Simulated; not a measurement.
Method: DFT PBE, scalar-relativistic, plane waves, PAW. Settings: cutoff 420 eV, Γ-centred meshes spaced at most about 0.3 Å⁻¹, and about 0.25 Å⁻¹ or finer for metals (2π included), Gaussian smearing. No spin polarisation.

Temperature and zero-point effects are left out.

Question: Which of these relaxed structures of Sn3As2 is the lowest in energy?
A.

```
Sn As
1.0
     2.07014    1.19520   17.96623
    -2.07014    1.19520   17.96623
     0.00000   -2.39040   17.96623
Sn As
6 4
Direct
  0.89473 0.89473 0.89473
  0.72749 0.72749 0.72749
  0.10527 0.10527 0.10527
  0.27251 0.27251 0.27251
  0.50000 0.50000 0.50000
  0.00000 0.00000 0.00000
  0.19982 0.19982 0.19982
  0.36640 0.36640 0.36640
  0.63360 0.63360 0.63360
  0.80018 0.80018 0.80018
```

B.

```
Sn As
1.0
     4.26347    0.00000    0.00000
     0.00000    4.26347    0.00000
     0.00000    0.00000    7.52910
Sn As
3 2
Direct
  0.00000 0.50000 0.33674
  0.50000 0.00000 0.66326
  0.50000 0.50000 0.00000
  0.50000 0.00000 0.28627
  0.00000 0.50000 0.71373
```

Answer: A. The other, B, lies 104 meV/atom higher. Forms: A R-3m; B P-4m2. Counting As atoms around Sn (those within 1.25 times the shortest such distance or 1.15 times the sum of covalent radii; a slash parts the counts of unlike sites): A has Sn 3/6; B has Sn 4/5. Origin: A, invented, then shaken at random and relaxed again; B, invented. The lowest form computed isn't among them: it has the anti-tetradymite type, space group R-3m (No. 166), 26.5 Å³/atom and lies 15 meV/atom below the best shown.

Cells relaxed within their symmetry can be saddle points. Some candidate types were left out of the draw beforehand, so a known form may be missing.
